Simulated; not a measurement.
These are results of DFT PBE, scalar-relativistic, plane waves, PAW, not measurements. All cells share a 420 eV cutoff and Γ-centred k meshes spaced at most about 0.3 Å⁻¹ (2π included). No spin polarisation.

Temperature and zero-point effects are left out.

Two forms of CdF₂ were relaxed alike.

1.

```
CELL_PARAMETERS angstrom
3.55334 0.00000 0.00000
-1.77667 3.07728 0.00000
0.00000 0.00000 4.97464
ATOMIC_POSITIONS crystal
Cd 0.00000 0.00000 0.00000
F 0.66667 0.33333 0.80001
F 0.33333 0.66667 0.19999
```

2.

```
CELL_PARAMETERS angstrom
0.00000 2.74065 2.74065
2.74065 0.00000 2.74065
2.74065 2.74065 0.00000
ATOMIC_POSITIONS crystal
Cd 0.00000 0.00000 0.00000
F 0.75000 0.75000 0.75000
F 0.25000 0.25000 0.25000
```

Question: Which is lower in energy, and by how much?

Answer: Cell 2 is lower, by 68 meV/atom. Cell 1 has the cadmium iodide type, space group P-3m1 (No. 164), 18.1 Å³/atom and a gap of 3.44 eV on its mesh; cell 2 has the fluorite type, space group Fm-3m (No. 225), 13.7 Å³/atom and a gap of 2.92 eV. Counting F atoms around Cd (those within 1.25 times the shortest such distance or 1.15 times the sum of covalent radii; the shortest distance is added where it is long for a bond), cell 1 has Cd 6 and cell 2 has Cd 8 from 2.4 Å. In cell 1, around Cd lie 6 F at 2.28 Å; F has 3 Cd at 2.28 Å. In cell 2, around Cd lie 8 F at 2.37 Å; F has 4 Cd at 2.37 Å and 6 F at 2.74 Å. Origin: cell 1, invented; cell 2, reached from a cell as deposited in COD, among other starts. Checks on cell 2: no imaginary mode on a 2×2×2 q mesh.

No dispersion correction is applied, so the spacing and binding between layers, chains or molecules are poorly described (P-3m1), and this can change margins and order among such cells. Kohn–Sham gaps at this level usually fall short of measured ones. Cells relaxed within their symmetry can be saddle points.
